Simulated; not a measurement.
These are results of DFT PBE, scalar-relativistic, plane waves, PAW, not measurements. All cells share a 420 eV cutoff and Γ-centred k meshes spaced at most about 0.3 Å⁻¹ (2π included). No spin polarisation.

Each guess is relaxed in cell and atoms at zero pressure, on a coarse mesh first where it starts far from rest and then on a converged one. The steps can't lower the symmetry of the start, but it can rise. Energies are static (0 K, no zero-point motion).

Two unrelaxed guesses for SnGe2Te3:

A.

```
Sn Ge Te
1.0
     4.31425    0.00000    0.00000
    -2.15712    3.73625    0.00000
     0.00000    0.00000   10.56770
Sn Ge Te
1 2 3
Cartesian
  0.0000 0.0000 0.0000
  0.0000 2.4908 7.0452
  2.1571 1.2454 3.5225
  0.0000 0.0000 5.2839
  0.0000 2.4908 1.7613
  2.1571 1.2454 8.8064
```

B.

```
Sn Ge Te
1.0
    -2.15712    2.15712    9.15190
     2.15712   -2.15712    9.15190
     2.15712    2.15712   -9.15190
Sn Ge Te
1 2 3
Direct
  0.00000 0.00000 0.00000
  0.66667 0.66667 0.00000
  0.33333 0.33333 0.00000
  0.83333 0.83333 0.00000
  0.50000 0.50000 0.00000
  0.16667 0.16667 0.00000
```

**Question.** Which guess leads to the lower structure, and by how much?

**Answer.** A ends lower, by 15 meV/atom. A: P-3m1 at 28.4 Å³/atom → P-3m1 at 29.0 Å³/atom; B: I4/mmm at 28.4 Å³/atom → I4/mmm at 29.2 Å³/atom. Counting Te atoms around Ge and Sn (those within 1.25 times the shortest such distance or 1.15 times the sum of covalent radii), the end of A and the end of B both have Sn 6, Ge 6. End of A. Conventional cell: a = 4.338 Å, c = 10.673 Å. Sn is surrounded by 6 Te at 3.18 Å; around Ge lie 6 Te at 3.02–3.03 Å; Te on a site of symmetry 3m is surrounded by 3 Ge at 3.02 Å and 3 Sn at 3.18 Å; 1 more site not described. End of B. Conventional cell: a = 4.358 Å, c = 18.444 Å. Sn is surrounded by 6 Te at 3.08–3.17 Å; Ge is surrounded by 6 Te at 2.94–3.11 Å; Te on a site of symmetry 4mm has 5 Ge at 2.94–3.08 Å and 1 Sn at 3.17 Å; 1 more site not described.

Ends held by symmetry can be saddle points. Neither end is the lowest form computed: that has Sn and Ge ordered on rock salt sites, space group P3m1 (No. 156) and lies 8 meV/atom below the better end. These runs have no spin–orbit coupling, which can matter for Te. Some structure types and database cells were kept out of the candidates from the start, so a known form may be missing.
